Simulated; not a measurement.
An input (plane waves, PAW) for ThAs (rocksalt structure) that has something wrong with it:

```yaml
crystal:
  lattice:
    - [0.0, 3.0033446821, 3.0033446821]
    - [3.0033446821, 0.0, 3.0033446821]
    - [3.0033446821, 3.0033446821, 0.0]
  atoms:
    - { symbol: Th, position: [0.5, 0.5, 0.5] }
    - { symbol: As, position: [0.0, 0.0, 0.0] }
basis:
  ecutwfc: 420
  ecutrho_ratio: 0
kpoints:
  mp_grid: { grid: [10, 10, 10] }
hamiltonian:
  xc: pbe
scf:
  occupations: { method: gaussian, width: 0.05 }
  max_iter: 50
output:
  forces: true
  stress: true
magnetization:
  noncollinear: true
  spin_orbit: true
```

Launched as:
```sh
dft run input.yaml --threads 4 --pin off --max-ram 8192MiB --backend cpu --events-out ev --progress --plain --runs-dir out
```

Task: What is wrong with it?

Result: A density cutoff under the waves'. Against the sound input: basis.ecutrho_ratio: 4 → 0 (the cap on iterations is only a precaution).

What the program printed:

```
Error: invalid value for `basis.ecutrho_ratio`: must be in [1, 1024]; got 0
```

The input was refused before any iteration. Cost: 0.12 s on 4 threads of Arm Neoverse V1 (shared host), peak memory 0.11 GiB. The run before the change (PBE with spin–orbit coupling, 420 eV, 10×10×10 mesh) gave:

```tsv
run	P (GPa)	gap on the mesh (eV)	cell moment (μB)	largest force component (eV/Å)
sound	0.0	metal	0.00 (no moment typed)	0.000
```

The start was a prototype's sites filled with these elements; the Crystallography Open Database holds the compound in this structure.
